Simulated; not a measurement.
# NiPbBr: from a trial structure to a relaxed crystal

Level of theory: DFT PBE, scalar-relativistic, plane waves, PAW. Cutoff 420 eV, Γ-centred k mesh, Gaussian smearing, collinear spin, first started from parallel moments.

NiPbBr was placed on the matlockite structure type (P4/nmm, No. 129), with Ni in place of Pb, Pb in place of Cl, Br in place of F, at a guessed volume.

```xyz
6
Lattice="4.1851 0.0000 0.0000 0.0000 4.1851 0.0000 0.0000 0.0000 7.3652" Properties=species:S:1:pos:R:3 pbc="T T T"
Ni    2.0925    0.0000    1.5136
Ni    0.0000    2.0925    5.8517
Pb    2.0925    0.0000    4.7764
Pb    0.0000    2.0925    2.5889
Br    0.0000    0.0000    0.0000
Br    2.0925    2.0925    0.0000
```

Cell and atoms relax at zero pressure; the relaxation can't lower the symmetry of the start. After a coarse first stage the cell is made exact in the group found at 0.06 Å.

The zero of energy is the elements' standard structures at the same level; no fitted shifts are applied.

Q: Which crystal results?

A: It ends in P4/mmm (No. 123). Conventional cell: a = 3.498 Å, c = 5.682 Å. Ni has 4 Br at 2.47 Å and 2 Pb at 2.84 Å; Pb is coordinated by 2 Ni at 2.84 Å; around Br lie 4 Ni at 2.47 Å.

```cif
data_structure
_symmetry_space_group_name_H-M 'P4/mmm'
_symmetry_Int_Tables_number 123
_cell_length_a 3.4979
_cell_length_b 3.4979
_cell_length_c 5.6822
_cell_angle_alpha 90.000
_cell_angle_beta 90.000
_cell_angle_gamma 90.000
_cell_volume 69.52
loop_
_atom_site_label
_atom_site_type_symbol
_atom_site_symmetry_multiplicity
_atom_site_Wyckoff_symbol
_atom_site_fract_x
_atom_site_fract_y
_atom_site_fract_z
_atom_site_occupancy
Ni1 Ni 1 c 0.50000 0.50000 0.00000 1
Pb1 Pb 1 d 0.50000 0.50000 0.50000 1
Br1 Br 1 a 0.00000 0.00000 0.00000 1
```

Q: What are its volume, energy, gap and moment?

A: The volume per atom is 23.17 Å³ and the density is 8.26 g/cm³. The energy over the elements is 0.18 eV/atom and the gap on the 14×14×8 mesh is 0 eV (a metal). The net moment per atom is 0.00 μB. The largest site moment is 0.00 μB.

The final run used a 14×14×8 mesh on its 3-atom cell and 0.10 eV smearing. The k mesh leaves about 4 meV/atom of noise in metals. Spin–orbit coupling is left out. A structure relaxed within its symmetry needn't be a true minimum. The steps took roughly 9 core-minutes in all.